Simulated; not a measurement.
# Relaxing calcium (beta-Sn type)

The calculation used an electronic-structure code, DFT, LDA (PW92), plane waves (420 eV) with PAW, scalar-relativistic. (PAW data from PBE, frozen cores regenerated.)

k-point mesh 10×10×7, Fermi-Dirac smearing 0.1 eV, no spin polarisation. Cell and atoms relax.

Starting structure:

```
CELL_PARAMETERS angstrom
-3.47475 3.47475 1.89721
3.47475 -3.47475 1.89721
3.47475 3.47475 -1.89721
ATOMIC_POSITIONS crystal
Ca 0.00000 0.00000 0.00000
Ca 0.75000 0.25000 0.50000
```

Problem. What cell does the relaxation end in?

Solution. I4_1/amd with a = 6.559 Å, c = 3.543 Å (c/a = 0.540); 38.10 Å³ per atom against 45.81 at the start (-16.8 %).

Problem. How much energy does the relaxation gain?

Solution. 56.9 meV per atom.

Path of the relaxation (the plane waves are chosen anew near the end, which can shift the energy a little):

```tsv
step	E − E(final) (meV/atom)	V (Å³/atom)	P (GPa)	max force (eV/Å)
0	56.86	45.813	-2.04	0.000
1	24.98	42.979	-1.48	0.000
2	0.39	37.434	0.23	0.001
3	-0.04	38.103	-0.03	0.002
4	0.00	38.103	-0.03	0.002
```

The k-point mesh keeps fewer symmetry operations than the starting structure has, so the cell can leave it.

Timing: the run behind this (2 atoms in its input) took 27 s of wall time on 2 threads (processor not recorded). The program was a development build.
